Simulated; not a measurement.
An ordered 8-atom cell of Al3InSb4 on the zincblende lattice (R3m): a single-point calculation in a PAW code (PBE+SOC). The cell was relaxed beforehand with r2SCAN.

```yaml
crystal:
  lattice:
    - [2.2170209353, 1.2799976338, 14.4828300871]
    - [-2.2170209353, 1.2799976338, 14.4828300871]
    - [0.0, -2.5599952676, 14.4828300871]
  atoms:
    - { symbol: Al, position: [0.9979892289, -0.0020107711, -0.0020107711] }
    - { symbol: Al, position: [0.2499592477, 0.2499592477, 0.2499592477] }
    - { symbol: Al, position: [0.5017855159, 0.5017855159, 0.5017855159] }
    - { symbol: In, position: [0.7504565003, 0.7504565003, 0.7504565003] }
    - { symbol: Sb, position: [0.3115848424, 0.3115848424, 0.3115848424] }
    - { symbol: Sb, position: [0.5634519718, 0.5634519718, 0.5634519718] }
    - { symbol: Sb, position: [0.8155397826, 0.8155397826, 0.8155397826] }
    - { symbol: Sb, position: [0.0592329103, 0.0592329103, 0.0592329103] }
kpoints:
  mp_grid: { grid: [6, 6, 6] }
  band_path:
    path:
      - [0.0, 0.0, 0.0]
      - [-0.5, -0.5, -0.5]
      - [-0.5, -0.1718740579, -0.8281259421]
      - [-0.1718740579, 0.1718740579, -0.5]
      - [0.0, 0.0, -0.5]
      - [0.0, 0.3359370289, -0.3359370289]
      - [-0.3359370289, 0.0, -0.6640629711]
      - [-0.5, 0.0, -0.5]
    npoints: 1
hamiltonian:
  xc: pbe
scf:
  occupations: { method: fermi_dirac, width: 0.02 }
  n_extra_bands: 12
magnetization:
  noncollinear: true
  spin_orbit: true
output:
  forces: true
  stress: true
  eigenvalues: true
  write_density: true
  write_potential: true
  elf: true
  volumetric_format: npy
```

In the abridged output below, numbers in square brackets stand for lines, or ends of lines, that were taken out.
```
scf.n_extra_bands = 12 over 82 filled bands (N_el = 82.0): the run solves 94 bands
Pseudopotential: Al, paw_fr, valence charge 3, recommended cutoff 420 eV (normal)
Pseudopotential: In, paw_fr, valence charge 13, recommended cutoff 420 eV (normal)
Pseudopotential: Sb, paw_fr, valence charge 15, recommended cutoff 420 eV (normal)
Functional definition: PBE
  parameter kappa = 0.804
  parameter beta = 0.06672455060314922
  exchange = pbe_x(kappa = kappa, mu = beta*pi^2/3)
  correlation = pbe_c(beta = beta)
Crystal: 8 atoms, lattice volume = 246.595 Å³
Basis set: ecut = 420 eV, 4867 PW (Γ), FFT grids on a1−a2, a2, −a2+a3
Symmetry: 6 space group operations + 6 with time reversal
Magnetic group: BNS 160.66 (UNI 1296)
k-points: 32 of 216 (time reversal used)
Projection manifold: j_resolved (fully-relativistic pseudo-atomic orbitals)
SCF 1 converged in 9 iterations: F = -33161.006801 eV  dr2 = 4.99e-8
SCF converged after 9 iterations
Magnetization: |M| = 0.0000 μB,  M = (+0.0000, +0.0000, +0.0000) μB
Free energy (F): -33161.006801 eV
Fermi energy:    7.006365 eV
--- Forces (eV/Å), atoms counted from 1 ---
[1]
--- Stress (GPa, compression-positive) ---
[2]
--- Band table (eV; the first three rows and the last of 32) ---
  k-point 0: bands = […, 5.9978, 5.9978, 6.0522, 6.0522, 6.5537, 6.5537, 6.7354, 6.7354, 7.2638, 7.2638, 7.3472, 7.3472, 7.6703, 7.6703, …]
  k-point 1: bands = […, 5.2063, 5.2401, 5.6404, 5.6825, 5.9201, 5.9565, 6.2438, 6.2569, 8.0704, 8.1289, 8.2569, 8.3034, 8.4280, 8.5020, …]
  k-point 2: bands = […, 4.6552, 4.6578, 5.0907, 5.1954, 5.3455, 5.3773, 5.6120, 5.6221, 7.6312, 7.6323, 7.9688, 7.9879, 8.1143, 8.1812, …]
  k-point 31: bands = […, 5.7741, 5.7741, 6.1584, 6.1584, 6.2131, 6.2131, 6.6769, 6.6769, 7.3597, 7.3597, 7.5762, 7.5762, 7.9268, 7.9268, …]
```

Question: Give the withheld lines. They hold the forces, the stress.

Answer:
```
[1]
  atom   1  Al      0.00000      0.00000    -0.01982
  atom   2  Al      0.00000      0.00000    -0.01282
  atom   3  Al      0.00000      0.00000    -0.00455
  atom   4  In      0.00000      0.00000      0.03115
  atom   5  Sb      0.00000      0.00000      0.01425
  atom   6  Sb      0.00000      0.00000      0.01050
  atom   7  Sb      0.00000      0.00000      0.04115
  atom   8  Sb      0.00000      0.00000    -0.05986
[2]
        1.260612       0.000000       0.000000
        0.000000       1.260612       0.000000
        0.000000       0.000000       1.273677
  P = ⅓ Tr σ = 1.2650 GPa (12.650 kbar)
```

With PBE+SOC the gap is 0.53 eV and direct, at Γ. Edges are sought over the mesh and the listed points. With the atoms held, the mean pressure is +1.26 GPa (compression positive). The largest force is 0.06 eV/Å.

Run as `dft run input.yaml --threads 4 --pin off --max-ram 6451MiB --backend cpu --events-out ev --progress --plain --runs-dir out`.

Question: What wall time did it need on 4 threads of Intel(R) Xeon(R) 6975P-C (Granite Rapids), with other jobs on the host, load about 0.1 per core, and what peak of host memory did it reach?

Answer: About 41 s, with a peak of 2.9 GiB.

Values at 0 K without nuclear motion; no magnetic order is allowed, and the phase may be a hypothetical one.
